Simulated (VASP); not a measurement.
Set up this calculation in VASP 6.6.1, as the native input.

- Task: relaxation of the atoms
- Functional: PBE
- Dispersion: D3(BJ)
- Potentials or basis: VASP PAW PBE potentials, release 64 (Sr_sv, O, Ti_sv)
- Cutoff: 520 eV
- k mesh: 7 × 7 × 1
- Occupations: gaussian, width 0.03 eV
- Spin: no spin polarisation
- Dipole correction: yes
- Further INCAR settings: ALGO = Normal; EDIFF = 1e-06; IBRION = 2; EDIFFG = -0.01; NSW = 90

The structure of SrTiO3 lies in POSCAR:

```
SrTiO3
1.0
    3.9129900000      0.0000000000      0.0000000000
    0.0000000000      3.9129900000      0.0000000000
    0.0000000000      0.0000000000     23.7824750000
Sr O Ti
3 9 3
Direct
    0.0000000000      0.0000000000      0.2943343800
    0.0000000000      0.0000000000      0.4588668800
    0.0000000000      0.0000000000      0.6233993700
    0.5000000000      0.5000000000      0.2943343800
    0.0000000000      0.5000000000      0.3766006300
    0.5000000000      0.0000000000      0.3766006300
    0.5000000000      0.5000000000      0.4588668800
    0.0000000000      0.5000000000      0.5411331200
    0.5000000000      0.0000000000      0.5411331200
    0.5000000000      0.5000000000      0.6233993700
    0.0000000000      0.5000000000      0.7056656200
    0.5000000000      0.0000000000      0.7056656200
    0.5000000000      0.5000000000      0.3766006300
    0.5000000000      0.5000000000      0.5411331200
    0.5000000000      0.5000000000      0.7056656200
```

The cell was built by a generator and needn't be a form met in nature.

The input as run:

INCAR

```
SYSTEM = SrTiO3
  PREC = Accurate
  ENCUT = 520
  EDIFF = 1E-6
  ISMEAR = 0
  SIGMA = 0.03
  LREAL = .FALSE.
  LASPH = .TRUE.
  NELM = 120
  ALGO = Normal
  ISIF = 2
  LWAVE = .FALSE.
  LCHARG = .FALSE.
  LDIPOL = .TRUE.
  IDIPOL = 3
  DIPOL = 0.5 0.5 0.508
  GGA = PE
  IVDW = 12
  IBRION = 2
  NSW = 90
  EDIFFG = -0.01
  KPAR = 4
```

KPOINTS

```
regular mesh
0
G
  7 7 1
  0 0 0
```

Potentials or basis: VASP PAW PBE potentials, release 64 (Sr_sv, O, Ti_sv).

Command:

```console
$ cat potpaw_PBE.64/Sr_sv/POTCAR potpaw_PBE.64/O/POTCAR potpaw_PBE.64/Ti_sv/POTCAR > POTCAR
$ mpirun -np 4 vasp_std > vasp.out
```

Results of the run:

The energy gained by relaxing is 23.0 meV/atom. The ionic steps are 17 and the largest force after relaxing is 0.007 eV/Å. The band gap on the k mesh is 0.73 eV, indirect (least direct gap 1.37 eV). The dispersion energy per atom is -0.212 eV.

Wall time 23 min on 4 MPI ranks on Intel(R) Xeon(R) Platinum 8488C (Sapphire Rapids), on a shared host, peak memory 0.59 GiB a rank.
